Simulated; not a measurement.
# Structures of CsICl₂: which is lowest?

Plane-wave DFT with scalar-relativistic PAW potentials, cutoff 500 eV, Γ-centred meshes chosen by cell and gap, Gaussian smearing with energies taken to zero width. Every cell was relaxed (cell and atoms) in a run of its own, within the symmetry of its start. Functional: r2SCAN.

Relaxed structures (starts from databases or built by putting these elements on another compound's sites):
A. P6_3/mmc, 8 atoms in the computed cell, a = 5.741 Å, c = 15.021 Å; sites (symmetry × multiplicity) Cs -3m. × 2, I -6m2 × 2, Cl 3m. × 4; start: built
B. Cmcm, 8 atoms in the computed cell, a = 8.785 Å, b = 8.526 Å, c = 10.319 Å; sites (symmetry × multiplicity) Cs 2/m.. × 4, I m2m × 4, Cl ..m × 8; start: built

Problem. Rank them by energy. Could pressure change the order?

Solution.
```csv
structure,group,E − E(lowest) (meV/atom),V (Å³/atom),gap on mesh (eV)
A,P6_3/mmc,0.0,53.60,2.74
B,Cmcm,23.9,48.31,2.61
```

A is lowest, 24 meV/atom under B. B is denser by 5.29 Å³/atom, so pressure favours it: ΔE/ΔV, with ΔE in eV and 1 eV/Å³ = 160.2 GPa, gives about 0.7 GPa for equal enthalpy if both cells were rigid, a rough figure since the two compress differently. Other structures may lie lower than all of these, and vibrations aren't counted.

Spin-orbit coupling is left out, which matters for the bands of heavy elements.

Time and hardware: of two timed runs behind this (r2SCAN cell relaxation; inputs of 8 atoms), the shorter needed 2.2 min of wall time and the longer 5.6 min, on one thread of Arm Neoverse V1. Launch command: `dft run input.yaml --threads 1 --pin off --max-ram 2560MiB --backend cpu --events-out ev --progress --plain --runs-dir out`. The hosts were shared, so the times are rough. The program was a development build.
